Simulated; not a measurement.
This guess for Si5As3 is about to be relaxed.

```yaml
crystal:
  lattice:
    - [6.50000, 0.00000, 0.00000]
    - [-3.25000, 5.62917, 0.00000]
    - [0.00000, 0.00000, 9.10000]
  atoms:
    - { symbol: Si, position: [0.33333, 0.33333, 0.54170] }
    - { symbol: Si, position: [0.33333, 0.00000, 0.45830] }
    - { symbol: Si, position: [0.66667, 0.00000, 0.54170] }
    - { symbol: Si, position: [0.66667, 0.66667, 0.45830] }
    - { symbol: Si, position: [0.66667, 0.33333, 0.12500] }
    - { symbol: Si, position: [0.66667, 0.33333, 0.87500] }
    - { symbol: Si, position: [0.00000, 0.33333, 0.45830] }
    - { symbol: Si, position: [0.00000, 0.66667, 0.54170] }
    - { symbol: Si, position: [0.33333, 0.66667, 0.87500] }
    - { symbol: Si, position: [0.33333, 0.66667, 0.12500] }
    - { symbol: As, position: [0.33333, 0.33333, 0.79170] }
    - { symbol: As, position: [0.33333, 0.00000, 0.20830] }
    - { symbol: As, position: [0.66667, 0.00000, 0.79170] }
    - { symbol: As, position: [0.66667, 0.66667, 0.20830] }
    - { symbol: As, position: [0.00000, 0.33333, 0.20830] }
    - { symbol: As, position: [0.00000, 0.66667, 0.79170] }
```

All numbers below come from DFT PBE, scalar-relativistic, plane waves, PAW. Cutoff 420 eV, Gaussian smearing, Γ-centred meshes. Cell and atoms relax first on a coarse mesh, the cell is then made exact in the group found at 0.06 to 0.08 Å, and last on a converged mesh; the steps can't lower the symmetry of their start. No spin polarisation.

A guess keeps its type if space group and coordination stay and the shape of the cell changes little (axis ratios within about 15 %, angles within 6°); the volume may change.

**Question.** Does it keep its structure type, or change into something else?

**Answer.** It keeps its type. The symmetry stays P-31m (No. 162). The volume per atom grows by 7.0 %, from 20.8 to 22.3 Å³. The shortest distance goes from 2.28 Å (Si–As and Si–Si) to 2.35 Å (Si–Si). The ratio c/a of the conventional cell changes by a factor of 0.97. Counting neighbours within 15 % of an atom's shortest distance, the start has As 3, Si 4 and the end As 3, Si 4.

The last run used a 6×6×4 mesh (in the run's order of axes) for its 16-atom cell and Gaussian smearing of 0.02 eV. A later test with randomly moved atoms came back to the same energy, though modes that don't fit the test's cell weren't probed. Another cell of the same search, in P-3m1, lies 22 meV/atom lower, so this cell isn't the stable form at this level.

Timing: 4 of the runs behind this (PBE cell relaxation; inputs of 16 atoms) took 51 s to 6.4 min of wall time each, on one thread of Intel Xeon Platinum 8259CL (Skylake/Cascade Lake). Launch command: `dft run input.yaml --threads 1 --pin off --max-ram 2560MiB --backend cpu --events-out ev --progress --plain --runs-dir out`. The hosts were shared with other jobs. The program was a development build.
